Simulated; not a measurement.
Level of theory: DFT PBE, scalar-relativistic, plane waves, PAW. All cells share a 420 eV cutoff and Γ-centred k meshes spaced at most about 0.3 Å⁻¹ (about 0.25 or finer for metals, 2π included). No spin polarisation.

These are static total energies at zero pressure.

Question: Order these relaxed structures of Sc2Si3Se by energy, lowest first, with the energy over the lowest of them.
A.

```
CELL_PARAMETERS angstrom
5.20079 0.00000 0.00000
-2.60040 4.50402 0.00000
0.00000 0.00000 4.83262
ATOMIC_POSITIONS crystal
Sc 0.33333 0.66667 0.00000
Sc 0.66667 0.33333 0.00000
Si 0.50000 0.00000 0.50000
Si 0.50000 0.50000 0.50000
Si 0.00000 0.50000 0.50000
Se 0.00000 0.00000 0.00000
```

B.

```
CELL_PARAMETERS angstrom
4.86520 0.00000 0.00000
-2.43260 4.21339 0.00000
0.00000 0.00000 8.05436
ATOMIC_POSITIONS crystal
Sc 0.00000 0.00000 0.30614
Sc 0.00000 0.00000 0.69386
Si 0.50000 0.00000 0.50000
Si 0.00000 0.50000 0.50000
Si 0.50000 0.50000 0.50000
Se 0.00000 0.00000 0.00000
```

C.

```
CELL_PARAMETERS angstrom
3.29963 0.00000 0.00000
-1.64981 2.85756 0.00000
0.00000 0.00000 13.12558
ATOMIC_POSITIONS crystal
Sc 0.00000 0.00000 0.29551
Sc 0.00000 0.00000 0.70449
Si 0.33333 0.66667 0.13853
Si 0.66667 0.33333 0.86147
Si 0.00000 0.00000 0.50000
Se 0.00000 0.00000 0.00000
```

Answer: A (0 meV/atom), B (88 meV/atom), C (573 meV/atom). Forms: A P6/mmm; B P6/mmm; C P-3m1. Counting Se or Si atoms around Sc (for each partner element, those within 1.25 times its shortest distance or 1.15 times the sum of covalent radii, where it is the nearest in units of that sum or under 1.3; a plus sign parts groups by distance over the sum of covalent radii): A has Sc 9; B has Sc 1+6; C has Sc 4. B holds Si–Si nets (shortest 2.43 Å) (bonds between like non-metal atoms; other contacts aren't counted). All come from invented guesses. The lowest form computed isn't among them: it has space group P-3m1 (No. 164), 18.4 Å³/atom and lies 248 meV/atom below the best shown.

Cells relaxed within their symmetry can be saddle points. Some types were kept out of the candidates beforehand, so the set may lack a known form.
